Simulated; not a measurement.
Method: DFT PBE, scalar-relativistic, plane waves, PAW. All cells share a 420 eV cutoff and Γ-centred k meshes spaced at most about 0.3 Å⁻¹ (about 0.25 or finer for metals, 2π included). Collinear spin in cells that started with moments and kept them past the coarse steps, no spin elsewhere.

All energies are static (0 K, no zero-point motion).

Compare these two cells of Y₃Co, each relaxed at this level.

A. (no spin)

```
Y Co
1.0
     5.23750    0.00000    0.00000
    -2.61875    4.53581    0.00000
     0.00000    0.00000    4.88666
Y Co
3 1
Direct
  0.00000 0.00000 0.50000
  0.33333 0.66667 0.00000
  0.66667 0.33333 0.00000
  0.00000 0.00000 0.00000
```

B. (site moments Co 1.2 μB)

```
Y Co
1.0
     0.00000    3.68494    3.68494
     3.68494    0.00000    3.68494
     3.68494    3.68494    0.00000
Y Co
3 1
Cartesian
  1.8425 1.8425 1.8425
  5.5274 5.5274 5.5274
  3.6849 3.6849 3.6849
  0.0000 0.0000 0.0000
```

**Question.** Which would you expect to be lower, and how large is the difference?

**Answer.** A is lower, by 159 meV/atom. A has space group P6/mmm (No. 191), 29.0 Å³/atom and no gap on its mesh; B has the BiF3 (D0_3) type, space group Fm-3m (No. 225), 25.0 Å³/atom and no gap. Counting all near atoms (those within 1.25 times the shortest distance at each site; a plus sign parts nearer from farther groups; a slash parts the counts of unlike sites), A has Y 2/6, Co 2+6 and B has Y 8+6, Co 8+6. Their magnetic states differ too. The lower one is the more open, so pressure narrows the difference. Even the lower one lies +0.17 eV/atom against the reference forms of the elements (uncorrected), so neither is stable at this level. In A, Y on a site of symmetry 6/mmm has 2 Co at 2.44 Å and 12 Y at 3.89 Å; Y on a site of symmetry -6m2 has 3 Co at 3.02 Å, 3 Y at 3.02 Å and 6 Y at 3.89 Å; Co is surrounded by 2 Y at 2.44 Å and 6 Y at 3.02 Å. In B, Y on a site of symmetry -43m is surrounded by 4 Co at 3.19 Å, 4 Y at 3.19 Å and 6 Y at 3.68 Å; Y on a site of symmetry m-3m is surrounded by 8 Y at 3.19 Å and 6 Co at 3.68 Å; Co is surrounded by 8 Y at 3.19 Å and 6 Y at 3.68 Å. Both come from invented guesses.

The magnetic state reached may not be the lowest. Trial moments died out on the coarse mesh in P6/mmm; another magnetic start might hold. Cells relaxed within their symmetry can be saddle points. Some candidate types were left out of the draw beforehand, so a known form may be missing.

Wall time of the runs with 4 atoms in the input, where recorded: PBE single point, 22 s; PBE cell relaxation (2 runs), 2 to 2.8 min each. They ran on one thread of Intel Xeon at 2.5 GHz (Skylake/Cascade Lake). Launch command: `dft run input.yaml --threads 1 --pin off --max-ram 2560MiB --backend cpu --events-out ev --progress --plain --runs-dir out`. The times give a sense of scale, and aren't a controlled comparison. The hosts were shared, so the times are rough. The program was a development build.
